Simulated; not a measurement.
All numbers below come from DFT PBE, scalar-relativistic, plane waves, PAW. All cells share a 420 eV cutoff and Γ-centred k meshes spaced about 0.3 Å⁻¹ or finer (0.25 for metals, 2π included). No spin polarisation.

All energies are static (0 K, no zero-point motion).

Two relaxed structures of CaHCl:

1.

Space group Cmcm (No. 63). a = 4.616 Å, b = 13.752 Å, c = 3.778 Å, α = 90.00°, β = 90.00°, γ = 90.00°
```json
{"atom": "Ca", "site": "4c", "symmetry": "m2m", "x": "0.0000", "y": "0.3831", "z": "0.7500"}
{"atom": "H", "site": "4c", "symmetry": "m2m", "x": "0.5000", "y": "0.0439", "z": "0.7500"}
{"atom": "Cl", "site": "4c", "symmetry": "m2m", "x": "0.5000", "y": "0.3265", "z": "0.2500"}
```

2.

Space group I4/mmm (No. 139). a = 3.645 Å, b = 3.645 Å, c = 17.361 Å, α = 90.00°, β = 90.00°, γ = 90.00°
| atom | site | symmetry | x | y | z |
| --- | --- | --- | --- | --- | --- |
| Ca | 4e | 4mm | 0.5000 | 0.5000 | 0.0884 |
| H | 4c | mmm. | 0.5000 | 0.0000 | 0.0000 |
| Cl | 4e | 4mm | 0.5000 | 0.5000 | 0.3423 |

Problem. Which is lower in energy, and by how much?

Solution. Cell 2 is lower, by 22 meV/atom. Cell 1 has space group Cmcm (No. 63), 20.0 Å³/atom and a gap of 2.90 eV on its mesh; cell 2 has space group I4/mmm (No. 139), 19.2 Å³/atom and a gap of 2.76 eV. Counting Cl or H atoms around Ca (for each partner element, those within 1.25 times its shortest distance or 1.15 times the sum of covalent radii, where it is the nearest in units of that sum or under 1.3), cell 1 and cell 2 both have Ca 8. Both come from trial cells of a structure search, whose lowest cell (P4/nmm, 17.8 Å³/atom) lies 111 meV/atom below the lower of the two. The part of the Crystallography Open Database at hand lists CaHCl in space group No. 129, which no cell shown has.

No dispersion correction is applied, so the spacing and binding between layers, chains or molecules are poorly described (I4/mmm), and this can change margins and order among such cells. Kohn–Sham gaps at this level usually fall short of measured ones. With hydrogen, zero-point motion can shift such differences by 10 meV/atom or more. Cells relaxed within their symmetry can be saddle points. Some candidate types were left out of the draw beforehand, so a known form may be missing.

Timing: 3 of the runs behind this (PBE cell relaxation; inputs of 6 atoms) needed 38 to 80 s of wall time each, on one thread of Arm Neoverse V2. Launch command: `dft run input.yaml --threads 1 --pin off --max-ram 2560MiB --backend cpu --events-out ev --progress --plain --runs-dir out`. The hosts were shared, and the program was a development build.
